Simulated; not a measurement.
**ScIn2Sb3: competing structures**

All numbers below come from DFT PBE, scalar-relativistic, plane waves, PAW. All cells share a 420 eV cutoff and Γ-centred k meshes spaced at most about 0.3 Å⁻¹ (about 0.25 or finer for metals, 2π included). No spin polarisation.

Formation energies are uncorrected and refer to the elements' standard structures at the same level.

These are static total energies at zero pressure. Larger cells and other orderings weren't all tried, so the list isn't exhaustive. The k mesh leaves some 4 meV/atom of noise in the energy of each metallic cell. Spin–orbit coupling, which can matter for Sb, is left out. Kohn–Sham gaps at this level usually fall short of measured ones. The missing spin–orbit coupling can work the other way here.

Invented guesses were relaxed alike, and ends that match in structure were merged. ΔE counts from the first row. Coordination counts Sb atoms around In and Sc (those within 1.25 times the shortest such distance or 1.15 times the sum of covalent radii, 1.27 where that leaves under three; a plus sign parts nearer from farther groups). The ends were matched against large subsets of the Crystallography Open Database and the Materials Project, so a missing match doesn't prove that a structure is unreported.

```tsv
#	reached from	type and space group	atoms	Å³/atom	coordination	ΔE (meV/atom)	gap on mesh (eV)	in databases
1	a cell proposed by chemical analogy	P3m1 (No. 156)	6	33.4	Sc 3+3, In 4	0	0.08	no match
2	a cell proposed by chemical analogy	I4/mmm (No. 139)	6	28.2	Sc 6, In 6	8	0.00	no match
3	TlAg3Te2 type (Cmmm)	Cmmm (No. 65)	6	28.1	Sc 8, In 4+2	27	0.00	no match
4	a cell proposed by chemical analogy	I-4m2 (No. 119)	6	36.5	Sc 4, In 4	37	0.36	no match
5	Ti2CuSb3 type (P-4m2)	P-4m2 (No. 115)	6	27.3	Sc 4+4, In 5	38	0.00	no match
6	random cell	P4mm (No. 99)	6	27.4	Sc 8, In 3	51	0.00	no match
```

The lowest: Space group P3m1 (No. 156), trigonal, a = 4.556 Å, c = 11.146 Å. Sc has 3 Sb at 2.89 Å, 3 Sb at 3.24 Å and 1 In at 3.24 Å; In on its first site is surrounded by 4 Sb at 2.82–2.96 Å and 1 Sc at 3.24 Å; around In on its second site lie 4 Sb at 2.82–2.83 Å; around Sb on its first site lie 3 In at 2.96 Å and 3 Sc at 3.24 Å; Sb on its second site is surrounded by 4 In at 2.82–2.83 Å; 1 more site not described. Its energy over the elements is −0.250 eV/atom. It lies below the elements, which doesn't yet make it stable against other compounds or structures. An observed structure of this formula, if there is one, may be missing.

```cif
data_structure
_symmetry_space_group_name_H-M 'P3m1'
_symmetry_Int_Tables_number 156
_cell_length_a 4.5563
_cell_length_b 4.5563
_cell_length_c 11.1459
_cell_angle_alpha 90.000
_cell_angle_beta 90.000
_cell_angle_gamma 120.000
_cell_volume 200.39
loop_
_atom_site_label
_atom_site_type_symbol
_atom_site_symmetry_multiplicity
_atom_site_Wyckoff_symbol
_atom_site_fract_x
_atom_site_fract_y
_atom_site_fract_z
_atom_site_occupancy
Sc1 Sc 1 a 0.00000 0.00000 0.19187 1
In1 In 1 a 0.00000 0.00000 0.90087 1
In2 In 1 c 0.66667 0.33333 0.55350 1
Sb1 Sb 1 b 0.33333 0.66667 0.02284 1
Sb2 Sb 1 a 0.00000 0.00000 0.64785 1
Sb3 Sb 1 c 0.66667 0.33333 0.30007 1
```

The second: Space group I4/mmm (No. 139), tetragonal, a = 4.237 Å, c = 18.879 Å. Sc has 6 Sb at 3.00 Å; around In lie 6 Sb at 3.01–3.31 Å; Sb on a site of symmetry 4mm is surrounded by 1 Sc at 3.00 Å and 5 In at 3.01–3.14 Å; Sb on a site of symmetry 4/mmm has 4 Sc at 3.00 Å and 2 In at 3.31 Å. Counting Sb atoms around In and Sc, the first has Sc 3+3, In 4 and the second has Sc 6, In 6. Cells relaxed within their symmetry can be saddle points.

```cif
data_structure
_symmetry_space_group_name_H-M 'P 1'
_symmetry_Int_Tables_number 1
_cell_length_a 9.9035
_cell_length_b 9.9035
_cell_length_c 9.9035
_cell_angle_alpha 155.295
_cell_angle_beta 155.295
_cell_angle_gamma 35.220
_cell_volume 169.48
loop_
_atom_site_label
_atom_site_type_symbol
_atom_site_fract_x
_atom_site_fract_y
_atom_site_fract_z
_atom_site_occupancy
Sc1 Sc 0.00000 0.00000 0.00000 1
In1 In 0.32475 0.32475 0.00000 1
In2 In 0.67525 0.67525 0.00000 1
Sb1 Sb 0.15868 0.15868 0.00000 1
Sb2 Sb 0.84132 0.84132 0.00000 1
Sb3 Sb 0.50000 0.50000 0.00000 1
```

Some types were kept out of the candidates beforehand, so the set may lack a known form.
